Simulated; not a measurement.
## Ta₂Ru₃: competing structures

All numbers below come from DFT PBE, scalar-relativistic, plane waves, PAW. All cells share a 420 eV cutoff and Γ-centred k meshes spaced at most about 0.3 Å⁻¹ (about 0.25 or finer for metals, 2π included). No spin polarisation.

Formation energies are uncorrected and refer to the elements' standard structures at the same level.

All energies are static (0 K, no zero-point motion). Larger cells and other orderings weren't all tried, so the list isn't exhaustive. These runs have no spin–orbit coupling, which can matter for Ta.

Invented guesses were relaxed alike, and ends that match in structure were merged. ΔE counts from the first row. Coordination counts all near atoms (those within 1.25 times the shortest distance at each site; a plus sign parts nearer from farther groups; a slash parts the counts of unlike sites). The ends were matched against large subsets of the Crystallography Open Database and the Materials Project, so a missing match doesn't prove that a structure is unreported.

| # | reached from | type and space group | atoms | Å³/atom | coordination | ΔE (meV/atom) | gap on mesh (eV) | in databases |
| --- | --- | --- | --- | --- | --- | --- | --- | --- |
| 1 | Ta and Ru ordered on hcp sites | P-6m2 (No. 187) | 10 | 15.7 | Ta 12/6+6, Ru 12 | 0 | 0.00 | no match |
| 2 | Ta and Ru ordered on hcp sites | P-3m1 (No. 164) | 10 | 15.7 | Ta 12/6+6, Ru 12 | 28 | 0.00 | no match |
| 3 | Ta and Ru ordered on fcc sites | R-3m (No. 166) | 5 | 15.7 | Ta 12, Ru 12 | 64 | 0.00 | no match |

The lowest: Space group P-6m2 (No. 187), hexagonal, a = 2.798 Å, c = 23.107 Å. Ta on a site of symmetry -6m2 is surrounded by 6 Ta at 2.80 Å and 6 Ta at 3.09 Å; Ta on a site of symmetry 3m has 6 Ta at 2.80 Å, 3 Ru at 2.87 Å and 3 Ta at 3.09 Å; Ta on a second site of symmetry -6m2 has 6 Ta at 2.80 Å and 6 Ru at 2.87 Å; Ru on its first site is surrounded by 9 Ru at 2.64–2.80 Å and 3 Ta at 2.87 Å; Ru on its second site has 9 Ru at 2.64–2.80 Å and 3 Ta at 2.87 Å; 1 more site not described. Its energy over the elements is +0.10 eV/atom. A positive value: parting into the elements would lower its energy. An observed structure of this formula, if there is one, may be missing.

```cif
data_structure
_symmetry_space_group_name_H-M 'P 1'
_symmetry_Int_Tables_number 1
_cell_length_a 2.7978
_cell_length_b 2.7978
_cell_length_c 23.1069
_cell_angle_alpha 90.000
_cell_angle_beta 90.000
_cell_angle_gamma 120.000
_cell_volume 156.64
loop_
_atom_site_label
_atom_site_type_symbol
_atom_site_fract_x
_atom_site_fract_y
_atom_site_fract_z
_atom_site_occupancy
Ta1 Ta 0.00000 0.00000 0.00000 1
Ta2 Ta 0.33333 0.66667 0.11379 1
Ta3 Ta 0.33333 0.66667 0.50000 1
Ta4 Ta 0.33333 0.66667 0.88621 1
Ru1 Ru 0.00000 0.00000 0.21658 1
Ru2 Ru 0.00000 0.00000 0.39755 1
Ru3 Ru 0.00000 0.00000 0.60245 1
Ru4 Ru 0.00000 0.00000 0.78342 1
Ru5 Ru 0.33333 0.66667 0.30719 1
Ru6 Ru 0.33333 0.66667 0.69281 1
```

The second: Space group P-3m1 (No. 164), trigonal, a = 2.798 Å, c = 23.115 Å. Around Ta on its first site lie 6 Ta at 2.80 Å, 3 Ru at 2.85 Å and 3 Ta at 3.09 Å; around Ta on its second site lie 6 Ta at 2.80 Å and 6 Ta at 3.09 Å; around Ru on its first site lie 12 Ru at 2.65–2.80 Å; Ru on its second site is surrounded by 12 Ru at 2.65–2.80 Å; 1 more site not described. Counting all near atoms, the first and the second both have Ta 12/6+6, Ru 12. Cells relaxed within their symmetry can be saddle points. Some structure types and database cells were kept out of the candidates from the start, so a known form may be missing.

The positive formation energy of the lowest cell reflects its layering more than any aversion between Ta and Ru. Early and late transition metals normally attract, because pooling their d electrons fills bonding states, and Ta–Ru alloys are known to form ordered bcc-derived phases near equal composition. Here each close-packed layer holds a single element, and thick blocks leave many atoms with few or no unlike neighbours. Ta, which prefers bcc, is also forced into close packing and must share an in-plane spacing with the smaller Ru. The Ta layers respond by moving apart, to 3.09 Å between neighbours, while Ru–Ru contacts shorten to 2.64 Å, a clear sign of coherency strain.

The first structure has more Ta–Ru contacts than the second, which probably contributes to its lower energy. The third can't test this idea, since its layer sequence isn't described and its stacking also differs. The ranking therefore concerns segregated close-packed stackings and is no evidence that the two metals are immiscible.
